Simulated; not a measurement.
Which arrangement of a defect in cubic perovskite CsCaF3 is lowest?

Calculated with an electronic-structure code (density functional theory, PAW, plane waves); no spin–orbit coupling unless a column names it. Supercell Cs6Si2Ca8F24, charge 0, a = 8.989 Å, b = 8.989 Å, c = 8.989 Å, α = 90.00°, β = 90.00°, γ = 90.00°, the single k point (¼, ¼, ¼). All starts hold the same atoms, so total energies compare directly. Each was relaxed with PBEsol in a fixed cell; other functionals are single points on PBEsol atoms.

Starts (places in fractions of the cell):
- start 1: Si started on a Cs site and Si started on a Cs site, 6.36 Å apart at the start at (0.500, 0.500, 0.500; 0.000, 0.000, 0.500)
- start 2: Si started on a Cs site and Si started on a Cs site, 4.49 Å apart at the start at (0.500, 0.500, 0.500; 0.000, 0.500, 0.500)
- start 3: Si started on a Cs site and Si started on a Cs site, 7.78 Å apart at the start at (0.500, 0.500, 0.500; 0.000, 0.000, 0.000)

Problem. Which start is likely to end lowest, and by about how much?

Solution. PBEsol: start 2, by 0.89 eV over the next; r²SCAN: start 2, by 0.90 eV over the next; HSE06: start 2, by 0.88 eV over the next.

```tsv
start	PBEsol energy above the lowest (eV)	r²SCAN energy above the lowest (eV)	HSE06 energy above the lowest (eV)	moment (μB, PBEsol)	nearest atoms at the end (Å)
start 1	0.89	0.90	0.88	0 (no spin)	F 1.71, F 1.81, F 1.81, F 3.01
start 2	0.00	0.00	0.00	0 (no spin)	F 1.84, F 1.86, Si 2.48, F 2.92
start 3	1.35	1.10	1.17	2.0	F 1.83, F 1.84, F 3.17, F 3.18
```

The functionals agree on the lowest. By HSE06 the Boltzmann weight of the second against the lowest is about 3e-05 at 1000 K, before site counts and vibrations. In start 1, start 2 an atom moved over 1.2 Å, so the end is another structure than the start's name says. Start 1, start 2 ran without spin and the others with it, so the order mixes two treatments.

Nearest atoms count from the first placed atom, else from the first vacant site. Each end is a point of small forces, not tested as a minimum, and a lower structure may exist that no start reached. The ideal cubic host may itself distort, and open points of one kind can be equal by symmetry.

Wall-clock times with 40 atoms in the input: r2SCAN single point (3 runs), 4.4 to 12 s each on 8 threads, plus one NVIDIA GB200 GPU for one of the runs; PBEsol relaxation (3 runs), 8.2 to 50 s each on 8 threads, plus one NVIDIA GB200 GPU for one of the runs; HSE06 single point (3 runs), 14 to 58 s each on 8 threads, plus one NVIDIA GB200 GPU for one of the runs. They ran on 8 threads of various AMD EPYC, Arm Neoverse and Intel Xeon processors, plus one NVIDIA GB200 GPU for 3 of the runs. The times give a sense of scale, and aren't a controlled comparison. The machines were shared, so the times are rough. The program was a development build.
